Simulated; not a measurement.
The calculation used DFT PBE, scalar-relativistic, plane waves, PAW. Several structures of Nb₂SnSe from a search were relaxed, and the powder pattern of one of them was computed from 10° to 70° in 2θ (λ = 1.5406 Å).

Cu Kα1 powder pattern (kinematic, no thermal factors).
2θ (°) (relative intensity): 12.48 (6), 18.76 (3), 25.11 (3), 26.98 (2), 32.45 (5), 36.62 (100), 37.43 (73), 37.98 (3), 39.60 (2), 41.46 (37), 42.19 (1), 44.71 (1), 45.60 (2), 46.80 (2), 51.53 (2), 52.57 (4), 53.97 (25), 54.39 (1), 54.44 (1), 58.55 (7), 59.68 (2), 60.41 (1), 64.40 (1), 65.40 (4), 67.00 (33)

Task: Which structure gives it?
A. Space group P-6m2 (No. 187), hexagonal, a = 3.380 Å, c = 7.798 Å. Nb is surrounded by 3 Se at 2.62 Å, 3 Sn at 2.90 Å and 7 Nb at 3.38–3.51 Å; around Sn lie 6 Nb at 2.90 Å and 6 Sn at 3.38 Å; around Se lie 6 Nb at 2.62 Å.
B. Space group P4/nmm (No. 129), tetragonal, a = 3.395 Å, c = 14.177 Å. Around Nb on its first site lie 4 Se at 2.76 Å, 4 Sn at 3.03 Å and 5 Nb at 3.40–3.51 Å; around Sn lie 9 Nb at 2.91–3.05 Å, 1 Se at 3.21 Å and 4 Sn at 3.40 Å; around Se lie 4 Nb at 2.76 Å and 1 Sn at 3.21 Å; 1 more site not described.
C. Space group P6_3/mmc (No. 194), hexagonal, a = 3.230 Å, c = 16.908 Å. Nb is surrounded by 3 Se at 2.64 Å, 3 Sn at 3.01 Å and 6 Nb at 3.23 Å; Sn has 6 Nb at 3.01 Å and 6 Sn at 3.23 Å; Se has 6 Nb at 2.64 Å and 6 Se at 3.23 Å.

Result: B. Its strongest line, at 2θ = 36.62°, has d = λ/(2 sin θ) = 2.452 Å and is the (1 0 4) reflection of the conventional P4/nmm cell with a = 3.395 Å, c = 14.177 Å. The others have their strongest lines at 33.7° (P6_3/mmc); 38.4° (P-6m2). In energy it lies 51 meV/atom above the lowest of those shown.

These are computed cells and needn't be stable.

Cost: 3 of the runs behind this (PBE cell relaxation; inputs of 4 to 8 atoms) took 3 to 5.9 min of wall time each, on one thread of Intel Xeon at 2.5 GHz (Skylake/Cascade Lake). Launch command: `dft run input.yaml --threads 1 --pin off --max-ram 2560MiB --backend cpu --events-out ev --progress --plain --runs-dir out`. The hosts were shared, so the times are rough. The program was a development build.
